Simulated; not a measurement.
# What a change of settings does to a run on CsCl

The cell was built from the zincblende type and relaxed in the same program; it needn't be a known or the stable phase. The listed cell was then made from it by scaling, straining or moving an atom.

First run: DFT, PBE, all-electron LAPW, scalar-relativistic.

Command: `dft run input.yaml --threads 1 --pin off --max-ram 2048MiB --backend cpu --events-out ev --progress --plain --runs-dir out` The run took 15 s on 1 thread of Arm Neoverse V2, on a shared host.

```yaml
crystal:
  lattice:
    - [0.0, 3.857391794, 3.857391794]
    - [3.857391794, 0.0, 3.857391794]
    - [3.857391794, 3.857391794, 0.0]
  atoms:
    - { symbol: Cs, position: [0.0, 0.0, 0.0] }
    - { symbol: Cl, position: [0.25, 0.25, 0.25] }
kpoints:
  mp_grid: { grid: [10, 10, 10] }
scf:
  occupations: { method: fermi_dirac, width: 0.03 }
hamiltonian:
  xc: pbe
  pseudopotentials: { kind: all_electron, lapw: { basis_error: 0.001 } }
output:
  forces: true
  stress: true
  eigenvalues: true
```

Result: converged; pressure 0.38 GPa; gap on the k mesh 4.38 eV; 7 SCF iterations.

Spin–orbit coupling is left out, though it moves levels of the heavy atoms by tenths of an eV or more.

The input is then changed:

```diff
@@ -11,4 +11,6 @@
 scf:
   occupations: { method: fermi_dirac, width: 0.03 }
+  mixing: { algorithm: broyden, beta: 0.9, ndim: 8 }
+  algorithm: density_mixing
 hamiltonian:
   xc: pbe
```

Predict the outcome of the changed run.

It converged; energy at zero smearing 0.0 meV/atom from the first run; pressure 0.38 GPa; gap on the k mesh 4.38 eV; 7 SCF iterations.
